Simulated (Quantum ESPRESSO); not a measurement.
Crystal: AlCl.

```
Al Cl
1.0
     0.00000    2.84863    2.84863
     2.84863    0.00000    2.84863
     2.84863    2.84863    0.00000
Al Cl
1 1
Direct
  0.50000 0.50000 0.50000
  0.00000 0.00000 0.00000
```

The cell was built by a generator and needn't be a form met in nature.

```yaml
Program: Quantum ESPRESSO 7.5
Task: phonons
Functional: PBE
Potentials_or_basis: SSSP 1.3 efficiency PBE
Cutoff: 748 eV
Density_cutoff: 5987 eV
k_mesh: 6 × 6 × 6, shifted
Occupations: fermi-dirac, width 0.05 eV
Spin: no spin polarisation
Mixing_beta: 0.5
Most_SCF_iterations: 120
SCF_threshold: 4e-10 Ry
```

The first run showed a gap, so the response started from a second, tighter run with fixed occupations.

Task: What is the highest optical frequency at the zone centre, leaving out the macroscopic field of polar modes?

Result: 110 cm⁻¹, a mode of symmetry T1u (IR).

Optical modes at Γ, degenerate ones joined, polar ones without the macroscopic field:
```csv
cm⁻¹,components,symmetry,active in,"IR intensity, summed ((D/Å)²/amu)"
110,3,T1u,IR,32.21
```

Caveat: the cell is more than 3 GPa from zero pressure, which shifts response properties; the gap on the mesh is small and may close between mesh points, in which case fixed occupations spoil the response.

Cost: the PBE phonon run behind this needed 4.3 min of wall time on one thread of Intel Xeon 6975P-C (Granite Rapids). The host was shared with other jobs, which can slow a run.
